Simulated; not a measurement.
Start of a relaxation of YAl₅N₆:

```cif
data_structure
_symmetry_space_group_name_H-M 'P-3m1'
_symmetry_Int_Tables_number 164
_cell_length_a 3.3781
_cell_length_b 3.3781
_cell_length_c 16.5495
_cell_angle_alpha 90.000
_cell_angle_beta 90.000
_cell_angle_gamma 120.000
_cell_volume 163.56
loop_
_atom_site_label
_atom_site_type_symbol
_atom_site_symmetry_multiplicity
_atom_site_Wyckoff_symbol
_atom_site_fract_x
_atom_site_fract_y
_atom_site_fract_z
_atom_site_occupancy
Y1 Y 1 a 0.00000 0.00000 0.00000 1
Al1 Al 2 d 0.66667 0.33333 0.66667 1
Al2 Al 2 d 0.33333 0.66667 0.83333 1
Al3 Al 1 b 0.00000 0.00000 0.50000 1
N1 N 2 c 0.00000 0.00000 0.75000 1
N2 N 2 d 0.66667 0.33333 0.91667 1
N3 N 2 d 0.66667 0.33333 0.41667 1
```

Computed with DFT PBE, scalar-relativistic, plane waves, PAW. Cutoff 420 eV, Gaussian smearing, Γ-centred meshes. Cell and atoms relax first on a coarse mesh and then on a converged one. In between, the cell is made exact in the group found at 0.06 Å. The steps can't lower the symmetry of their start. No spin polarisation.

A guess keeps its type if space group and coordination stay and the shape of the cell changes little (axis ratios within about 15 %, angles within 6°); the volume may change.

Question: Does it keep its structure type, or change into something else?

Answer: It keeps its type. The symmetry stays P-3m1 (No. 164). The volume per atom shrinks by 30.6 %, from 13.6 to 9.5 Å³. The shortest distance goes from 2.39 Å (Al–N and Y–N) to 2.06 Å (Al–N). The ratio c/a of the conventional cell changes by a factor of 1.00. Counting neighbours within 15 % of an atom's shortest distance, the start has Al 6, N 6, Y 6 and the end Al 6, N 6, Y 6.

Energies over the elements count from the elements' standard structures at the same level (N₂ as a molecule), with no fitted energy shifts.

Question: At what energy does it end?

Answer: −1.107 eV/atom.

The last run used a 12×12×4 mesh (in the run's order of axes) for its 12-atom cell and Gaussian smearing of 0.02 eV. Symmetry constrained the relaxation, so the result can be a saddle point. Another cell of YAl5N6 relaxed alike, in P31m, lies 232 meV/atom lower, so this cell isn't the stable form at this level.

Wall-clock times with 12 atoms in the input, where recorded: PBE single point, 3 s; PBE cell relaxation (4 runs), 10 to 93 s each. They ran on one thread of Arm Neoverse V1. Launch command: `dft run input.yaml --threads 1 --pin off --max-ram 2560MiB --backend cpu --events-out ev --progress --plain --runs-dir out`. Each time covers all that its run computed. The hosts were shared, and the program was a development build.
